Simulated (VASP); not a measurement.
## A VASP 6.6.1 single-point calculation on HgS

INCAR

```
LWAVE = .FALSE.
ISMEAR = -1
ISIF = 2
EDIFF = 1E-7
NELM = 64
LREAL = .FALSE.
SIGMA = 0.02
GGA = CA
PREC = Accurate
LASPH = .TRUE.
ENCUT = 600
LCHARG = .FALSE.
NBANDS = 16
IBRION = -1
NSW = 0
```

KPOINTS

```
KPOINTS created by Atomic Simulation Environment
0
Gamma
8 8 8
0 0 0
```

POSCAR

```
Hg S
 1.0000000000000000
    -0.0000000000000000    2.9651863022279592    2.9651863022279592
     2.9651863022279592    0.0000000000000000    2.9651863022279592
     2.9651863022279592    2.9651863022279592    0.0000000000000000
 Hg  S
   1   1
Cartesian
  0.0000000000000000 -0.0000000000000000  0.0000000000000000
  1.4825931511139794  1.4825931511139794  1.4825931511139794
```

The recommended LDA PAW datasets give the neutral cell 18 valence electrons.

Command

```
mpirun -np 1 vasp_std
```

Problem. How does this run end, and what does it give?

Solution. It converged. Results: gap between bands v and c on the k mesh 0.00 eV; least direct gap on the k mesh 0.00 eV; pressure -3.0 GPa. Band v is the last that the valence electrons fill when counted band by band, and c is the next.

OSZICAR

```
N       E                     dE             d eps       ncg     rms          rms(c)
DAV:   1     0.118874288161E+03    0.11887E+03   -0.92690E+03   952   0.113E+03
DAV:   2    -0.161273910546E+01   -0.12049E+03   -0.11189E+03  1088   0.255E+02
DAV:   3    -0.634410345096E+01   -0.47314E+01   -0.47144E+01  1184   0.520E+01
DAV:   4    -0.637504654903E+01   -0.30943E-01   -0.30939E-01  1160   0.423E+00
DAV:   5    -0.637544993636E+01   -0.40339E-03   -0.40338E-03  1208   0.466E-01    0.956E+00
DAV:   6    -0.597235224122E+01    0.40310E+00   -0.67462E-01  1392   0.120E+01    0.741E+00
DAV:   7    -0.595736910900E+01    0.14983E-01   -0.12860E-01  1160   0.262E+00    0.331E+00
DAV:   8    -0.595225556522E+01    0.51135E-02   -0.15190E-02  1048   0.148E+00    0.192E-01
DAV:   9    -0.595189114262E+01    0.36442E-03   -0.14455E-03  1232   0.574E-01    0.587E-02
DAV:  10    -0.595189130717E+01   -0.16455E-06   -0.13999E-04  1008   0.103E-01    0.632E-02
DAV:  11    -0.595189019589E+01    0.11113E-05   -0.78844E-06  1280   0.239E-02    0.408E-02
DAV:  12    -0.595188987182E+01    0.32407E-06   -0.71571E-06  1112   0.349E-02    0.173E-02
DAV:  13    -0.595188985782E+01    0.14004E-07   -0.96916E-07  1192   0.953E-03
   1 F= -.59518899E+01 E0= -.59518133E+01  d E =-.153146E-03
```

On sound settings LDA gives a gap of 0.00 eV on its mesh and a pressure of -3.1 GPa for the intended cell.

Time and hardware: the VASP run behind this (2 atoms in its input) took 11 s on one MPI rank of Intel Xeon 6975P-C. The host was shared, so the time is rough.
